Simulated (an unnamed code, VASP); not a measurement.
# Cross-check of AlN between VASP and the unnamed code, part 2 of 2

One calculation is typed for both programs; each brings its own data sets. How far apart do they land? The cell is taken from a series of runs on this material, whose earlier steps may have relaxed, scaled, displaced or heated it; both programs get it as it stands.

VASP 6.6.1 and the unnamed code.

So far. Step 2 (unnamed code: single point, HSE06): The run ends at a pressure of 4.61 GPa.

### 3. VASP: single point, HSE06

Level of this step: HSE06; plane waves and PAW (Al, N) (VASP).

The same cell, functional, mesh and smearing now go to VASP, with its own data sets.

Lines of VASP's logs that name or quote its potential files are left out.

The run reads the wave functions of an earlier VASP run, which isn't shown here.

Input file INCAR:

```
SYSTEM = AlN
PREC = Accurate
ENCUT = 520
EDIFF = 1E-06
NELM = 100
ISMEAR = -1
SIGMA = 0.02
LREAL = .FALSE.
ALGO = Normal
LHFCALC = .TRUE.
AEXX = 0.25
GGA = PE
HFSCREEN = 0.208
LASPH = .TRUE.
NBANDS = 14
PRECFOCK = Fast
LORBIT = 11
LWAVE = .FALSE.
LCHARG = .FALSE.
KPAR = 8
ISIF = 2
```

Input file POSCAR:

```
AlN
1.0
    3.0023420600      0.0000000000      0.0000000000
    0.0000000000      3.0023420600      0.0000000000
    0.0000000000      0.0000000000      4.5113071168
Al N
2 2
Direct
    0.0000000000      0.0000000000      0.0000000000
    0.5000000000      0.5000000000      0.5000000000
    0.5000000000      0.0000000000      0.7500000000
    0.0000000000      0.5000000000      0.2500000000
```

Input file KPOINTS:

```
Automatic mesh
0
Gamma
6 6 4
0 0 0
```

The projector-augmented-wave data sets are Al and N (PBE family, release 64).

Command:

```bash
$ mpirun -np 8 vasp_std
```

Numbers of over 12 decimals in the logs are rounded to 6 here.

What it wrote:

```text
[banner, memory and clock lines left out]
running    8 mpi-ranks, on    1 nodes
 distrk:  each k-point on    1 cores,    8 groups
 distr:  one band on    1 cores,    1 groups

 POSCAR found type information on POSCAR AlN
 POSCAR found :  2 types and       4 ions
|                                                                             |
|           W    W    AA    RRRRR   N    N  II  N    N   GGGG   !!!           |
|           W    W   A  A   R    R  NN   N  II  NN   N  G    G  !!!           |
|           W    W  A    A  R    R  N N  N  II  N N  N  G       !!!           |
|           W WW W  AAAAAA  RRRRR   N  N N  II  N  N N  G  GGG   !            |
|           WW  WW  A    A  R   R   N   NN  II  N   NN  G    G                |
|           W    W  A    A  R    R  N    N  II  N    N   GGGG   !!!           |
|                                                                             |
|     For optimal performance we recommend to set                             |
|       NCORE = 2 up to number-of-cores-per-socket                            |
|     NCORE specifies how many cores store one orbital (NPAR=cpu/NCORE).      |
|     This setting can greatly improve the performance of VASP for DFT.       |
|     The default, NCORE=1 might be grossly inefficient on modern             |
|     multi-core architectures or massively parallel machines. Do your        |
|     Unfortunately you need to use the default for GW and RPA                |
|     calculations (for HF NCORE is supported but not extensively tested      |
|     yet).                                                                   |
|                                                                             |

 LDA part: xc-table for (Slater+PW92), standard interpolation
 found WAVECAR, reading the header
 POSCAR, INCAR and KPOINTS ok, starting setup
 FFT: planning ... GRIDC
 FFT: planning ... GRID_SOFT
 FFT: planning ... GRID
 reading WAVECAR
 the WAVECAR file was read successfully
 initial charge from wavefunction
 entering main loop
       N       E                     dE             d eps       ncg     rms          rms(c)
DAV:   1    -0.347226134202E+02   -0.34723E+02   -0.91905E-01  1206   0.677E+00    0.127E+01
DAV:   2    -0.347284662656E+02   -0.58528E-02   -0.14077E-02  1032   0.952E-01    0.832E+00
DAV:   3    -0.347272354880E+02    0.12308E-02   -0.33722E-04  1038   0.170E-01    0.499E+00
DAV:   4    -0.347267867297E+02    0.44876E-03   -0.12743E-04  1080   0.851E-02    0.294E+00
DAV:   5    -0.347266465403E+02    0.14019E-03   -0.36449E-05  1050   0.472E-02    0.169E+00
DAV:   6    -0.347265977200E+02    0.48820E-04   -0.10696E-05  1216   0.291E-02    0.974E-01
DAV:   7    -0.347265816144E+02    0.16106E-04   -0.39196E-06  1050   0.183E-02    0.563E-01
DAV:   8    -0.347265764211E+02    0.51933E-05   -0.11552E-06   642   0.105E-02    0.330E-01
DAV:   9    -0.347265748889E+02    0.15322E-05   -0.69134E-07   570   0.789E-03    0.188E-01
DAV:  10    -0.347265744794E+02    0.40946E-06   -0.24228E-07   540   0.438E-03
   1 F= -.34726574E+02 E0= -.34726574E+02  d E =-.588844E-11
```

Parts of OUTCAR (step 3):

```text
ion  position               nearest neighbor table
   1  0.000  0.000  0.000-   3 1.88   4 1.88   4 1.88   3 1.88   2 3.10   2 3.10   2 3.10   2 3.10
                             2 3.10   2 3.10   2 3.10   2 3.10
   2  0.500  0.500  0.500-   3 1.88   4 1.88   3 1.88   4 1.88   1 3.10   1 3.10   1 3.10   1 3.10
                             1 3.10   1 3.10   1 3.10   1 3.10
   3  0.500  0.000  0.750-   1 1.88   2 1.88   2 1.88   1 1.88
   4  0.000  0.500  0.250-   1 1.88   2 1.88   1 1.88   2 1.88

  LATTYP: Found a simple tetragonal cell.
 ALAT       =     3.0023420600
 C/A-ratio  =     1.5025959823

 Subroutine GETGRP returns: Found  8 space group operations
 (whereof  8 operations were pure point group operations)

The static configuration has the point symmetry D_2d.

 Found     30 irreducible k-points:

   k-points           NKPTS =     30   k-points in BZ     NKDIM =    144   number of bands    NBANDS=     14

   dimension x,y,z NGX =    24 NGY =   24 NGZ =   36
   dimension x,y,z NGXF=    48 NGYF=   48 NGZF=   72

   ENCUT  =  520.0 eV  38.22 Ry    6.18 a.u.   5.58  5.58  8.39*2*pi/ulx,y,z

   NELECT =      16.0000    total number of electrons

 k-points in reciprocal lattice and weights: Automatic mesh
   0.00000000  0.00000000  0.00000000       0.007
   0.16666667  0.00000000  0.00000000       0.028
   0.33333333  0.00000000  0.00000000       0.028
   0.50000000  0.00000000  0.00000000       0.014
   0.16666667  0.16666667  0.00000000       0.028
   0.33333333  0.16666667  0.00000000       0.056
   0.50000000  0.16666667  0.00000000       0.028
   0.33333333  0.33333333  0.00000000       0.028
   0.50000000  0.33333333  0.00000000       0.028
[...]
0.50000000  0.33333333  0.50000000       0.028
   0.50000000  0.50000000  0.50000000       0.007

  exchange ACFDT corr.  =         0.00000000  see jH, gK, PRB 81, 115126

 average (electrostatic) potential at core
       1 -67.3422       2 -67.3422       3 -54.6046       4 -54.6046

 E-fermi :   5.8551

 k-point     1 :       0.0000    0.0000    0.0000
  band No.  band energies     occupation
    ...
      4       3.6697      2.00000
      5       3.6697      2.00000
      6       5.0917      2.00000
      7       5.3847      2.00000
      8       5.3847      2.00000
      9      10.0930      0.00000
     10      11.0509      0.00000
     11      16.1484      0.00000
     12      19.7711      0.00000
     13      19.7711      0.00000
    ...

 k-point     2 :       0.1667    0.0000    0.0000
  band No.  band energies     occupation
    ...
      4       2.3370      2.00000
      5       3.8770      2.00000
      6       3.9731      2.00000
      7       4.7595      2.00000
      8       5.4065      2.00000
      9      11.2645      0.00000
     10      12.2063      0.00000
     11      17.1248      0.00000
     12      18.8354      0.00000
     13      20.1013      0.00000
    ...

 k-point     3 :       0.3333    0.0000    0.0000
  band No.  band energies     occupation
    ...
      4       0.9000      2.00000
      5       1.7490      2.00000
      6       3.7543      2.00000
      7       4.4096      2.00000
      8       5.3502      2.00000
      9      13.2076      0.00000
     10      13.9993      0.00000
     11      17.6375      0.00000
     12      18.0088      0.00000
     13      18.5244      0.00000
    ...

  Total        2.0383900      2.0383900     -0.6175654      0.0000000      0.0000000      0.0000000
  in kB       80.3110173     80.3110173    -24.3316092      0.0000000      0.0000000      0.0000000
  external PRESSURE =      45.4301418 kB  Pullay stress =       0.0000000 kB

  energy-cutoff  :      520.00
  volume of cell :       40.67
      direct lattice vectors                 reciprocal lattice vectors
     3.002342060  0.000000000  0.000000000     0.333073307  0.000000000  0.000000000
     0.000000000  3.002342060  0.000000000     0.000000000  0.333073307  0.000000000
     0.000000000  0.000000000  4.511307117     0.000000000  0.000000000  0.221665246

 POSITION                                       TOTAL-FORCE (eV/Angst)
 -----------------------------------------------------------------------------------
      0.00000      0.00000      0.00000        -0.000000      0.000000     -0.000000
      1.50117      1.50117      2.25565         0.000000      0.000000      0.000000
      1.50117      0.00000      3.38348         0.000000     -0.000000     -0.000000
      0.00000      1.50117      1.12783         0.000000     -0.000000     -0.000000
 -----------------------------------------------------------------------------------
    total drift:                                0.000015      0.000022     -0.000000

  FREE ENERGIE OF THE ION-ELECTRON SYSTEM (eV)
  ---------------------------------------------------
  free  energy   TOTEN  =       -34.7265744794 eV

  energy  without entropy=      -34.7265744794  energy(sigma->0) =      -34.72657448

 total charge
# of ion       s       p       d       tot
------------------------------------------
    1        0.427   0.474   0.000   0.901
    2        0.427   0.474   0.000   0.901
    3        1.225   2.668   0.000   3.893
    4        1.225   2.668   0.000   3.893
--------------------------------------------------
tot          3.304   6.285   0.000   9.589

[... 3 further parts left out ...]
```

The run ends at a pressure of 4.54 GPa.

### 4. Side by side

Known differences besides the potentials themselves: exact exchange at q = 0 is treated differently, which shows on coarse meshes; VASP keeps PBE cores, the unnamed code makes them for the functional; the cutoff is 600 eV in the unnamed code and 520 eV in VASP; VASP takes a coarser grid for exact exchange (PRECFOCK = Fast). Total energies have different zeros and are not compared.

The two programs side by side:

```csv
quantity,unnamed code,VASP,difference
pressure (GPa),4.61,4.54,+0.07
gap on the k mesh (eV),4.370,4.369,+0.001
```

A gap on the mesh is an upper bound, since the band edges may lie between its points.

### 5. Results

```json
{
  "difference in gap on the k mesh (single point, HSE06)": "9.9e-4 eV"
}
```

What this shows: The difference in gap on the k mesh is 9.9e-4 eV (single point, HSE06), within the 0.08 eV picked in this series as the mark of a large difference. How closely two codes agree says nothing of how well the functional describes the real material.

[Lines on the potential files, build, host, timing and source positions are cut from VASP's logs without a mark.]

[Logs are printed without paths, hosts, clocks, repeated set-up lines and the standing remarks that a program may print on its own settings, such as how far it seeks lower states.]

[Hosts, paths, dates, database ids (printed as entryN), source tags and the programs' standing remarks are cut or masked in the printed files.]

[VASP runs that did not converge can be left out without a line of their own.]
